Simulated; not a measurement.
Level of theory: DFT PBE, scalar-relativistic, plane waves, PAW. Cutoff 420 eV, Γ-centred meshes of about 0.25 Å⁻¹ or finer for metals and 0.3 Å⁻¹ for insulators (2π included), Gaussian smearing. No spin polarisation.

All energies are static (0 K, no zero-point motion).

Two forms of Ta2CN4 were relaxed alike.

1.

```
Ta C N
1.0
     0.00000    4.04393    4.04393
     4.04393    0.00000    4.04393
     4.04393    4.04393    0.00000
Ta C N
4 2 8
Direct
  0.62500 0.12500 0.12500
  0.12500 0.12500 0.62500
  0.12500 0.62500 0.12500
  0.12500 0.12500 0.12500
  0.50000 0.50000 0.50000
  0.75000 0.75000 0.75000
  0.39101 0.39101 0.82696
  0.39101 0.82696 0.39101
  0.82696 0.39101 0.39101
  0.39101 0.39101 0.39101
  0.85899 0.85899 0.42304
  0.85899 0.42304 0.85899
  0.85899 0.85899 0.85899
  0.42304 0.85899 0.85899
```

2.

```
Ta C N
1.0
     3.52214    0.00000    0.00000
    -1.76107    3.05026    0.00000
     0.00000    0.00000    7.69710
Ta C N
2 1 4
Direct
  0.33333 0.66667 0.15014
  0.66667 0.33333 0.84986
  0.00000 0.00000 0.50000
  0.00000 0.00000 0.33951
  0.00000 0.00000 0.66049
  0.66667 0.33333 0.12350
  0.33333 0.66667 0.87650
```

Question: Which would you expect to be lower, and how large is the difference?

Answer: Cell 2 is lower, by 165 meV/atom. Cell 1 has space group Fd-3m (No. 227), 9.4 Å³/atom and no gap on its mesh; cell 2 has space group P-3m1 (No. 164), 11.8 Å³/atom and no gap. Counting N atoms around C and Ta (those within 1.25 times the shortest such distance or 1.15 times the sum of covalent radii, 1.27 where that leaves under three; a plus sign parts nearer from farther groups), cell 1 has Ta 6, C 4 and cell 2 has Ta 4+3, C 2. The lower one is the more open, so pressure narrows the difference. In cell 1, Ta has 6 N at 2.16 Å and 6 Ta at 2.86 Å; around C lie 4 N at 1.53 Å; around N lie 1 C at 1.53 Å and 3 Ta at 2.16 Å. In cell 2, around Ta lie 4 N at 2.04–2.11 Å, 3 N at 2.50 Å and 3 Ta at 3.08 Å; around C lie 2 N at 1.24 Å; around N on its first site lie 1 C at 1.24 Å, 1 N at 2.47 Å and 3 Ta at 2.50 Å; 1 more site not described. Both come from trial cells of a structure search, whose lowest cell (Immm, 13.3 Å³/atom) lies 140 meV/atom below the lower of the two.

Spin–orbit coupling, which can matter for Ta, is left out. Trial moments fell under 0.15 μB along the way in Fd-3m and P-3m1; another start might hold them. Cells relaxed within their symmetry can be saddle points. Some structure types and database cells were kept out of the candidates from the start, so a known form may be missing.

Wall times with 7 to 14 atoms in the input, where recorded: PBE single point (3 runs), 7.4 to 14 s each; PBE cell relaxation (3 runs), 53 s to 5.9 min each. They ran on one thread of Arm Neoverse V2. Launch command: `dft run input.yaml --threads 1 --pin off --max-ram 2560MiB --backend cpu --events-out ev --progress --plain --runs-dir out`. The times give a sense of scale, and aren't a controlled comparison. The hosts were shared, and the program was a development build.
